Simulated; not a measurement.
# YS (wurtzite): other levels of theory at one geometry

The task here is to estimate one member of a computed series from the others.

Program: an electronic-structure code. Level of theory: DFT at several levels, plane waves, PAW. These are calculated values, not measurements.

4 further runs of the same task are left out: 1 that didn't finish, 3 set aside as unsound or not needed. Runs told in other sessions of the task aren't counted.

### The structure to begin with

The structure is hexagonal, space group P6_3mc (No. 186). The conventional cell has a = 4.270 Å, b = 4.270 Å, c = 7.280 Å, α = 90.00°, β = 90.00°, γ = 120.00°. Y (site symmetry 3m) has 4 S at 2.65 to 2.66 Å in its first shell of neighbours. Around S (site symmetry 3m) lie 4 Y at 2.65 to 2.66 Å.

Structure file:

```cif
data_structure
_symmetry_space_group_name_H-M 'P 1'
_symmetry_Int_Tables_number 1
_cell_length_a 4.2700
_cell_length_b 4.2700
_cell_length_c 7.2802
_cell_angle_alpha 90.000
_cell_angle_beta 90.000
_cell_angle_gamma 120.000
_cell_volume 114.96
loop_
_atom_site_label
_atom_site_type_symbol
_atom_site_fract_x
_atom_site_fract_y
_atom_site_fract_z
_atom_site_occupancy
Y1 Y 0.66667 0.33333 0.99475 1
Y2 Y 0.33333 0.66667 0.49475 1
S1 S 0.66667 0.33333 0.63045 1
S2 S 0.33333 0.66667 0.13045 1
```

An earlier run at PBE left this cell at 28.739 Å³/atom and 0.00 GPa (10×10×6 mesh), a metal on this mesh.

Levels to run: PBE+SOC; r²SCAN; PBEsol; LDA; HSE06. Hardware: 2 threads of Arm Neoverse V2, shared host.

The first run:

input.yaml

```yaml
crystal:
  lattice:
    - [4.2699953203, 0.0, 0.0]
    - [-2.1349976602, 3.6979244214, 0.0]
    - [0.0, 0.0, 7.2802122892]
  atoms:
    - { symbol: "Y", position: [0.6666666667, 0.3333333333, -0.00525496] }
    - { symbol: "Y", position: [0.3333333333, 0.6666666667, 0.49474504] }
    - { symbol: S, position: [0.6666666667, 0.3333333333, 0.63045496] }
    - { symbol: S, position: [0.3333333333, 0.6666666667, 0.13045496] }
basis:
  ecutwfc: 420
  ecutrho_ratio: 4
kpoints:
  mp_grid: { grid: [10, 10, 6] }
hamiltonian:
  xc: pbe
scf:
  occupations: { method: gaussian, width: 0.05 }
output:
  forces: true
  stress: true
  eigenvalues: true
  populations: true
  dos: { projected: true, de: 0.02 }
  write_density: true
  write_potential: true
  elf: true
  volumetric_format: npy
magnetization:
  noncollinear: true
  spin_orbit: true
```

Started as:

```console
> dft run input.yaml --threads 2 --pin off --max-ram 2662MiB --backend cpu --events-out ev --progress --plain --runs-dir out
```

Steps of the session up to this table: PBE+SOC; r²SCAN; PBEsol; LDA; HSE06.

One of the session's tables, all rows but one given; the rest of the session is left out.

| level | pressure (GPa) |
| --- | --- |
| PBE | 0.0 |
| LDA | -3.7 |
| PBEsol | -2.1 |
| PBE+SOC | 0.0 |
| r²SCAN | -0.2 |
| HSE06 | ? |

**Question.** Estimate the row for HSE06.

**Answer.** pressure (GPa): -0.5. In the column «pressure (GPa)» it lies between PBEsol (-2.1) and r²SCAN (-0.2).

The pressure runs from -3.7 GPa (LDA) to 0.0 GPa (PBE); a negative pressure means that level wants a smaller cell, a positive one a larger cell. Total energies of different levels have different zeros and can't be compared.

To keep in mind: Warnings in the runs' records: stress scf threshold loose, filled band counts differ across k points, stress exchange threshold loose.

Wall-clock times with 4 atoms in the input: LDA single point, 6.8 s; PBEsol single point, 6.9 s; r2SCAN single point, 19 s; PBE single point with spin-orbit coupling, 48 s; PBE single point, 51 s; HSE06 single point, 63 s. They ran on 2 threads of Arm Neoverse V2. The times give a sense of scale, and aren't a controlled comparison. The machines were shared, so the times are rough. The program was a development build.
